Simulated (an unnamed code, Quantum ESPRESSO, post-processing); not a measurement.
# Gate doping of blue phosphorene, 1 layer, part 6 of 7

Aim: where the induced charge goes and how the bands change when blue phosphorene, 1 layer is doped by a gate.

Quantum ESPRESSO 7.5; plane-wave DFT, LDA, GBRV ultrasoft pseudopotentials; geometry by the unnamed code with PAW datasets.

So far. Step 8 (Valence density): The density integrates to 10.037 electrons, as the 10.04 of the input ask. Step 14 (Bands along a path: charge 0.0373 e against a gate): Along this path the valence top lies between K and Γ and the conduction bottom between Γ and M.

**19. Band structure: charge -0.0932 e against a gate**

The input, g3.bands.in:

```
&control
  prefix = 'g3.bands'
  outdir = './out'
  pseudo_dir = './pseudo'
  calculation = 'bands'
  tefield = .true.
  dipfield = .true.
  gate = .true.
/
&system
  ibrav = 0
  nat = 2
  ntyp = 1
  ecutwfc = 40
  ecutrho = 200
  occupations = 'smearing'
  smearing = 'fd'
  degauss = 0.004
  edir = 3
  emaxpos = 0.23757
  eopreg = 0.01
  eamp = 0.0
  zgate = 0.24957
  block = .true.
  block_1 = 0.163511
  block_2 = 0.335628
  block_height = 2.0
  tot_charge = -0.0932
  nbnd = 11
/
&electrons
  conv_thr = 1e-07
  mixing_beta = 0.4
  electron_maxstep = 120
  mixing_mode = 'local-TF'
/
ATOMIC_SPECIES
  P   30.9738  p_lda_v1.5.uspp.F.UPF
CELL_PARAMETERS angstrom
  3.27959953224120 -0.00000000000000 -0.00000000000000
  -1.63979976612060 2.84021650916044 0.00000000000000
  -0.00000000000000 0.00000000000000 23.24000000000000
ATOMIC_POSITIONS crystal
  P   0.666666666667 0.333333333333 0.473281083753
  P   0.333333333333 0.666666666667 0.526718916247
K_POINTS crystal_b
4
  0.0000000000 0.0000000000 0.0000000000 14
  0.5000000000 0.0000000000 0.0000000000 14
  0.3333333333 0.3333333333 0.0000000000 14
  0.0000000000 0.0000000000 0.0000000000 1
```

Run with:

```
$ cp -r out/g3.save out/g3.bands.save
$ cp out/g3.xml out/g3.bands.xml
$ OMP_NUM_THREADS=1 mpirun -n 2 pw.x -nk 2 -in g3.bands.in > g3.bands.out
```

Log:

```text
[banner, memory and clock lines left out]
Program PWSCF v.7.5 starts
[citation notice left out]

[...]
Message from routine setup:
[...]
bravais-lattice index     =            0
     lattice parameter (alat)  =       6.1975  a.u.
     unit-cell volume          =    1460.8479 (a.u.)^3
     number of atoms/cell      =            2
     number of atomic types    =            1
     number of electrons       =        10.09
     number of Kohn-Sham states=           11
     kinetic-energy cutoff     =      40.0000  Ry
     charge density cutoff     =     200.0000  Ry
     Exchange-correlation=  SLA  PZ   NOGX NOGC
                           (   1   1   0   0   0   0   0)

[...]
PseudoPot. # 1 for P  read from file:
     ./pseudo/p_lda_v1.5.uspp.F.UPF
     Pseudo is Ultrasoft + core correction, Zval =  5.0
     Generated by new atomic code, or converted to UPF format
     Using radial grid of  903 points,  6 beta functions with:
                l(1) =   0
                l(2) =   0
                l(3) =   1
                l(4) =   1
                l(5) =   2
                l(6) =   2
     Q(r) pseudized with  8 coefficients,  rinner =    1.300   1.300   1.300
                                                       1.300   1.300

     atomic species   valence    mass     pseudopotential
     P                 5.00    30.97380     P ( 1.00)

      6 Sym. Ops. (no inversion) found

                                    s                        frac. trans.

      isym =  1     identity

 cryst.   s( 1) = (     1          0          0      )
                  (     0          1          0      )
                  (     0          0          1      )

 cart.    s( 1) = (  1.0000000 -0.0000000  0.0000000 )
                  (  0.0000000  1.0000000  0.0000000 )
                  (  0.0000000  0.0000000  1.0000000 )

      isym =  2     120 deg rotation - cryst. axis [0,0,1]

 cryst.   s( 2) = (     0          1          0      )
                  (    -1         -1          0      )
                  (     0          0          1      )

 cart.    s( 2) = ( -0.5000000 -0.8660254  0.0000000 )
                  (  0.8660254 -0.5000000  0.0000000 )
                  (  0.0000000  0.0000000  1.0000000 )

      isym =  3     120 deg rotation - cryst. axis [0,0,-1]

 cryst.   s( 3) = (    -1         -1          0      )
                  (     1          0          0      )
                  (     0          0          1      )

 cart.    s( 3) = ( -0.5000000  0.8660254  0.0000000 )
                  ( -0.8660254 -0.5000000  0.0000000 )
                  (  0.0000000  0.0000000  1.0000000 )

      isym =  4     inv. 180 deg rotation - cart. axis [1,0,0]

 cryst.   s( 4) = (    -1          0          0      )
                  (     1          1          0      )
                  (     0          0          1      )

 cart.    s( 4) = ( -1.0000000 -0.0000000  0.0000000 )
                  (  0.0000000  1.0000000  0.0000000 )
                  (  0.0000000  0.0000000  1.0000000 )

      isym =  5     inv. 180 deg rotation - cryst. axis [0,1,0]

 cryst.   s( 5) = (     1          1          0      )
                  (     0         -1          0      )
                  (     0          0          1      )

 cart.    s( 5) = (  0.5000000  0.8660254  0.0000000 )
                  (  0.8660254 -0.5000000  0.0000000 )
                  (  0.0000000  0.0000000  1.0000000 )

      isym =  6     inv. 180 deg rotation - cryst. axis [1,1,0]

 cryst.   s( 6) = (     0         -1          0      )
                  (    -1          0          0      )
                  (     0          0          1      )

 cart.    s( 6) = (  0.5000000 -0.8660254  0.0000000 )
                  ( -0.8660254 -0.5000000  0.0000000 )
                  (  0.0000000  0.0000000  1.0000000 )

[...]
number of k points=    43  Fermi-Dirac smearing, width (Ry)=  0.0040
[...]
Dense  grid:    69497 G-vectors     FFT dimensions: (  27,  27, 200)

     Smooth grid:    49989 G-vectors     FFT dimensions: (  25,  25, 180)

     Adding charged plate to compensate the charge of the system - add_gatefield
     see PRB 89, 245406 (2014), works only for 2D systems perpendicular to z
                                i.e. 3rd lattice vector is (0,0,c)

        prefactor of the potential in [Ha a.u.]:    -0.017605
               position of the gate within cell:     0.24957
         ion-gate + gate-gate contribution to the total energy:    -2.867556
                         gate-gate contribution:     0.012010

        Adding potential to prevent charge spilling into region of the gate
        Potential is linearly increased and decreased within the first/last eopreg of block_size
        block_size =  0.17212 in units of unit cell length
        block_height =  2.00000 in Ry

     The potential is recalculated from file :
     ./out/g3.bands.save/charge-density

     negative rho (up, down):  2.810E-04 0.000E+00

     Adding external electric field

     Computed dipole along edir(3) :
        Elec. dipole         -0.9278 Ry au,         -2.3581 Debye
        Ion. dipole          -0.9337 Ry au,         -2.3733 Debye
        Dipole               -0.6956 Ry au,         -1.7679 Debye
        Dipole field         -0.0060 Ry au,

        Potential amp.        0.5203 Ry
        Total length         43.4781 bohr

     Starting wfcs are    8 randomized atomic wfcs +    3 random wfcs

     Band Structure Calculation
     Davidson diagonalization with overlap

     Computing kpt #:     1  of    22 on this pool

     Computing kpt #:     2  of    22 on this pool

     Computing kpt #:     3  of    22 on this pool

     Computing kpt #:     4  of    22 on this pool

     Computing kpt #:     5  of    22 on this pool

     Computing kpt #:     6  of    22 on this pool

     Computing kpt #:     7  of    22 on this pool

     Computing kpt #:     8  of    22 on this pool

     Computing kpt #:     9  of    22 on this pool

     Computing kpt #:    10  of    22 on this pool

     Computing kpt #:    11  of    22 on this pool

     Computing kpt #:    12  of    22 on this pool

     Computing kpt #:    13  of    22 on this pool

     Computing kpt #:    14  of    22 on this pool

     Computing kpt #:    15  of    22 on this pool

     Computing kpt #:    16  of    22 on this pool

     Computing kpt #:    17  of    22 on this pool

     Computing kpt #:    18  of    22 on this pool

     Computing kpt #:    19  of    22 on this pool

     Computing kpt #:    20  of    22 on this pool

     Computing kpt #:    21  of    22 on this pool

     Computing kpt #:    22  of    22 on this pool

     ethr =  9.91E-10,  avg # of iterations = 84.2

     End of band structure calculation

          k = 0.0000 0.0000 0.0000 (  6257 PWs)   bands (ev):

   -17.5500  -9.9950  -4.1545  -3.5772  -3.5772   0.1652   0.3961   0.3961
     1.7026   2.6099   2.9744

          k = 0.0357 0.0206 0.0000 (  6267 PWs)   bands (ev):

   -17.5294  -9.9805  -4.1412  -3.7729  -3.6267   0.2588   0.4272   0.4585
     1.7308   2.6299   2.9939

[...]
```

This step gave:

| Quantity | Value |
| --- | --- |
| valence top, on the run's zero | -3.577 eV |
| conduction bottom, on the run's zero | -1.716 eV |
| gap by band count | 1.861 eV |

Band numbers count within the set of bands kept for display. Electronic bands along the path, in eV, zero at the Fermi level; # counts the bands kept:

| point | #1 | #2 | #3 | #4 | #5 | #6 | #7 | #8 |
| --- | --- | --- | --- | --- | --- | --- | --- | --- |
| Γ | -8.32 | -2.48 | -1.91 | -1.91 | 1.84 | 2.07 | 2.07 | 3.37 |
| halfway | -8.03 | -5.73 | -3.24 | -2.03 | 0.31 | 2.99 | 3.42 | 4.43 |
| M | -10.75 | -5.02 | -4.05 | -3.28 | 0.10 | 1.47 | 3.43 | 4.22 |
| halfway | -10.74 | -6.05 | -4.39 | -3.21 | 0.99 | 2.34 | 2.91 | 4.71 |
| K | -11.40 | -7.16 | -3.67 | -3.56 | 0.17 | 3.40 | 3.49 | 6.08 |
| halfway | -8.15 | -5.73 | -4.53 | -1.97 | 1.47 | 2.33 | 3.95 | 4.48 |
| Γ | -8.32 | -2.48 | -1.91 | -1.91 | 1.84 | 2.07 | 2.07 | 3.37 |

The electronic bands as a text plot (rows in eV, shown from -8.0 to 4.6 only):

```
    4.4 |******* ***      *********           *******************
    3.9 |    ****                         ****     **********
    3.3 |**** *******************    *******               ******
    2.8 |    ***   **            *****      **               *
    2.3 |****        **            *          *    **************
    1.7 |*****         ****       *            *****  ***********
    1.2 |     **           *********           **   **
    0.7 |       ***                 **      ***
    0.2 |          *************      ******
   -0.4 |
   -0.9 |
   -1.4 |
   -1.9 |****   *******                          ********    ****
   -2.5 |*******       ***                    ***        ********
   -3.0 |    *  ****      ***   ******      **           **  *
   -3.5 |           ****     ***      ******            *  **
   -4.0 |     **        ********     ***  **          ** **
   -4.6 |       *               *****       ***     **
   -5.1 |        **       *******              **  *    *
   -5.6 |          *   ***       **              *******
   -6.2 |           ***            **          **
   -6.7 |                            **     ***
   -7.2 |                              *****
   -7.7 |        **                                   ***
         Γ                   M           K                      Γ
```

An edge by band count lies at the Fermi level or within reach of the smearing, so that band is partly filled.

Along this path the valence top lies at Γ and the conduction bottom between Γ and M.

**20. Induced charge**

Table of planar mean by z:

z (Å), planar mean (e/Å³) and a bar from the least value:
```
        5    0.00000 ##
        6    0.00000 ##
        7   -0.00002 ##
        8    0.00028 ####
        9    0.00300 #################
       10    0.00576 ##############################
       11    0.00119 ########
       12    0.00032 ####
       13   -0.00049 
       14   -0.00005 ##
       15   -0.00001 ##
       16    0.00000 ##
       17    0.00000 ##
```

Running integral, electrons below z against z:

| z (Å) | running integral, electrons below z (e/Å²) |
| --- | --- |
| 6.0 | -6.7e-7 |
| 6.5 | -2.6e-6 |
| 7.0 | -9.7e-6 |
| 7.5 | -2.7e-5 |
| 8.0 | 2.9e-5 |
| 8.5 | 4.4e-4 |
| 9.0 | 0.00157 |
| 9.5 | 0.00377 |
| 10.0 | 0.00671 |
| 10.5 | 0.00843 |
| 11.0 | 0.00886 |
| 11.5 | 0.00998 |
| 12.0 | 0.0107 |
| 12.5 | 0.0105 |
| 13.0 | 0.0102 |
| 13.5 | 0.0101 |
| 14.0 | 0.0100 |
| 14.5 | 0.0100 |
| 15.0 | 0.0100 |
| 15.5 | 0.0100 |
| 16.0 | 0.0100 |
| 16.5 | 0.0100 |
| 17.0 | 0.0100 |
| 17.5 | 0.0100 |
| 18.0 | 0.0100 |
| 18.5 | 0.0100 |
| 19.0 | 0.0100 |
| 19.5 | 0.0100 |
| 20.0 | 0.0100 |
| 20.5 | 0.0100 |
| 21.0 | 0.0100 |
| 21.5 | 0.0100 |
| 22.0 | 0.0100 |
| 22.5 | 0.0100 |
| 23.0 | 0.0100 |

**21. Projected density of states**

Projections on atomic orbitals tell which layers and orbitals hold the states near the zero of energy.

The input, pdos.in:

```
&projwfc
  prefix = 'g3'
  outdir = './out'
  filpdos = 'pdos'
  Emin = -4.67
  Emax = 1.33
  DeltaE = 0.04
  ngauss = 0
  degauss = 0.005
/
```

Run with:

```
$ OMP_NUM_THREADS=1 mpirun -n 2 projwfc.x -in pdos.in > pdos.out
```

Log:

```text
[banner, memory and clock lines left out]
Program PROJWFC v.7.5 starts

          URL

     ./out/g3.save/

     IMPORTANT: XC functional enforced from input :
     Exchange-correlation= PZ
                           (   1   1   0   0   0   0   0)
     Any further DFT definition will be discarded
     Please, verify this is what you really want

     Adding charged plate to compensate the charge of the system - add_gatefield
     see PRB 89, 245406 (2014), works only for 2D systems perpendicular to z
                                i.e. 3rd lattice vector is (0,0,c)

        prefactor of the potential in [Ha a.u.]:    -0.017605
               position of the gate within cell:     0.24957
         ion-gate + gate-gate contribution to the total energy:    -2.867556
                         gate-gate contribution:     0.012010

        Adding potential to prevent charge spilling into region of the gate
        Potential is linearly increased and decreased within the first/last eopreg of block_size
        block_size =  0.17212 in units of unit cell length
        block_height =  2.00000 in Ry

     negative rho (up, down):  2.810E-04 0.000E+00

     Adding external electric field

     Computed dipole along edir(3) :
        Dipole               -0.6956 Ry au,         -1.7679 Debye
        Dipole field         -0.0060 Ry au,

        Potential amp.        0.5203 Ry
        Total length         43.4781 bohr

     Gaussian broadening (read from input): ngauss,degauss=   0    0.005000

     Calling projwave ....

  Problem Sizes
  natomwfc =            8
  nbnd     =           11
  nkstot   =           19
  npwx     =         3175
  nkb      =           36

     Atomic states used for projection
     (read from pseudopotential files):

     state #   1: atom   1 (P  ), wfc  1 (l=0 m= 1)
     state #   2: atom   1 (P  ), wfc  2 (l=1 m= 1)
     state #   3: atom   1 (P  ), wfc  2 (l=1 m= 2)
     state #   4: atom   1 (P  ), wfc  2 (l=1 m= 3)
     state #   5: atom   2 (P  ), wfc  1 (l=0 m= 1)
     state #   6: atom   2 (P  ), wfc  2 (l=1 m= 1)
     state #   7: atom   2 (P  ), wfc  2 (l=1 m= 2)
     state #   8: atom   2 (P  ), wfc  2 (l=1 m= 3)

[... projections of each state ...]
Lowdin Charges:

     Atom #   1: total charge =   5.0033, s =  1.6943,
     Atom #   1: total charge =   5.0033, p =  3.3091, pz=  1.3255, px=  0.9918, py=  0.9918,
     Atom #   2: total charge =   4.9207, s =  1.7110,
     Atom #   2: total charge =   4.9207, p =  3.2098, pz=  1.2727, px=  0.9685, py=  0.9685,
     Spilling Parameter:   0.0168
```

Numbers from this step:

| Quantity | Value |
| --- | --- |
| spilling of the projection | 0.0168 |

The density of states has structure finer than the step of the table below, so its rows give means over 0.2 eV, whole bins alone (the curve runs from -3.00 to 3.04 eV). Peaks (eV: height): -2.72: 2.81, -2.04: 3.37, 0.52: 2.56, 1.04: 2.66, 1.48: 2.51, 2.08: 3.53, 2.76: 3.92.

Gaussian width 0.005 Ry. Density of states against energy, zero at the Fermi level; means over each step:

energy (eV), density of states (states/eV a cell) and a bar:
```
     -2.8       1.66 ###################
     -2.6       1.15 #############
     -2.4       1.53 ##################
     -2.2       2.43 ############################
     -2.0       2.43 ############################
     -1.8       0.12 #
     -1.6       0.00 
     -1.4       0.00 
     -1.2       0.00 
     -1.0       0.00 
     -0.8       0.00 
     -0.6       0.00 
     -0.4       0.00 
     -0.2       0.06 #
      0.0       0.85 ##########
      0.2       0.45 #####
      0.4       1.01 ###########
      0.6       1.73 ####################
      0.8       0.90 ##########
      1.0       1.83 #####################
      1.2       1.62 ##################
      1.4       1.30 ###############
      1.6       1.05 ############
      1.8       0.73 ########
      2.0       2.27 ##########################
      2.2       1.77 ####################
      2.4       1.04 ############
      2.6       0.48 ######
      2.8       2.63 ##############################
```

Projected DOS an atom over height of the atomic layer and energy from the Fermi level. Columns are the atomic layers from the bottom up.

Values in states/eV, 22 rows by 2 columns, each cell a mean:
```
1.04 1.05
0.53 0.54
0.47 0.47
0.98 0.98
0.32 0.33
0.55 0.57
0.58 0.60
0.68 0.70
0.52 0.54
0.60 0.61
0.23 0.24
0.17 0.18
0.00 0.00
0.00 0.00
0.00 0.00
0.00 0.00
0.00 0.00
0.06 0.06
1.33 1.38
0.80 0.83
0.68 0.69
0.43 0.43
```
Columns: height of the atomic layer (Å) from 11.0 to 12.2; rows upwards: energy from the Fermi level (eV) from -3.00 to 3.04.

The atomic orbitals miss 1.7 % of the occupied states; for empty states the projections can miss much more.

On so few k points the sharp peaks and dips of the DOS are largely sampling.

(Continued in part 7 of 7.)

[Logs are printed without paths, hosts, clocks, repeated set-up lines and the standing remarks that a program may print on its own settings, such as how far it seeks lower states.]

[Hosts, paths, dates, database ids (printed as entryN), source tags and the programs' standing remarks are cut or masked in the printed files.]

[Maps of the electrostatic potential energy from the unnamed code leave out the sawtooth potential of an applied field or a dipole correction, so their vacuum need not be flat; planar profiles and work functions include it.]
